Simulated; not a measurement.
Method: DFT PBE, scalar-relativistic, plane waves, PAW. All cells share a 420 eV cutoff and Γ-centred k meshes spaced at most about 0.3 Å⁻¹ (about 0.25 or finer for metals, 2π included). No spin polarisation.

Temperature and zero-point effects are left out.

Two forms of Hf4Cl were relaxed alike.

A.

```
Hf Cl
1.0
    -1.95278    1.95278    8.15089
     1.95278   -1.95278    8.15089
     1.95278    1.95278   -8.15089
Hf Cl
4 1
Direct
  0.39258 0.39258 0.00000
  0.60742 0.60742 0.00000
  0.75000 0.25000 0.50000
  0.25000 0.75000 0.50000
  0.00000 0.00000 0.00000
```

B.

```
Hf Cl
1.0
     5.70842    0.00000    0.00000
    -2.85421    4.94363    0.00000
     0.00000    0.00000    4.53926
Hf Cl
4 1
Cartesian
  2.8542 0.0000 0.0000
  -1.4271 2.4718 0.0000
  1.4271 2.4718 0.0000
  0.0000 0.0000 2.2696
  0.0000 0.0000 0.0000
```

**Question.** Which would you expect to be lower, and how large is the difference?

**Answer.** A is lower, by 0.35 eV/atom. A has space group I4/mmm (No. 139), 24.9 Å³/atom and no gap on its mesh; B has space group P6/mmm (No. 191), 25.6 Å³/atom and no gap. Counting Hf atoms around Cl (those within 1.25 times the shortest such distance or 1.15 times the sum of covalent radii; a plus sign parts nearer from farther groups; the shortest distance is added where it is long for a bond), A has Cl 8 from 3.3 Å and B has Cl 2+6. Even the lower one lies +0.55 eV/atom against the reference forms of the elements (uncorrected), so neither is stable at this level. In A, Hf on a site of symmetry 4mm is surrounded by 4 Hf at 3.04 Å, 4 Cl at 3.27 Å, 1 Hf at 3.50 Å and 4 Hf at 3.91 Å; Hf on a site of symmetry -4m2 has 4 Hf at 2.76 Å and 4 Hf at 3.04 Å; Cl has 8 Hf at 3.27 Å. In B, Hf on a site of symmetry mmm has 4 Hf at 2.85 Å, 2 Cl at 2.85 Å and 4 Hf at 3.65 Å; around Hf on a site of symmetry 6/mmm lie 2 Cl at 2.27 Å and 12 Hf at 3.65 Å; Cl has 2 Hf at 2.27 Å and 6 Hf at 2.85 Å. Both come from invented guesses. The lowest form computed isn't among them: it has space group Pm-3m (No. 221), 21.6 Å³/atom and lies 0.52 eV/atom below the best shown.

Spin–orbit coupling, which can matter for Hf, is left out. A magnetic state wasn't ruled out in cells without spin, among them I4/mmm, P6/mmm. Cells relaxed within their symmetry can be saddle points. Some structure types and database cells were kept out of the candidates from the start, so a known form may be missing.

The ordering probably reflects how each framework compromises between Hf–Hf and Hf–Cl bonding. A keeps short metal contacts, down to 2.76 Å, but its Cl sits in an oversized cage, with Hf–Cl distances of 3.27 Å that are too long for normal bonds. B errs the other way: Cl is squeezed between two Hf at 2.27 Å, very short for a bridging chloride, while the Hf on the 6/mmm site has its nearest metal neighbours only at 3.65 Å. Losing metal–metal bonding there while compressing Cl plausibly outweighs the gain in Hf–Cl attraction.

The missing gap is expected, since one Cl can take up only a small part of the valence electrons of four Hf, leaving the rest in metallic d states. Hafnium chlorides normally form exothermically, so the positive energy of A points to unsuitable frameworks rather than weak Hf–Cl bonding. Even the cubic form remains slightly above the elements, and segregation into Hf metal and a chlorine-richer chloride should be more favourable still.
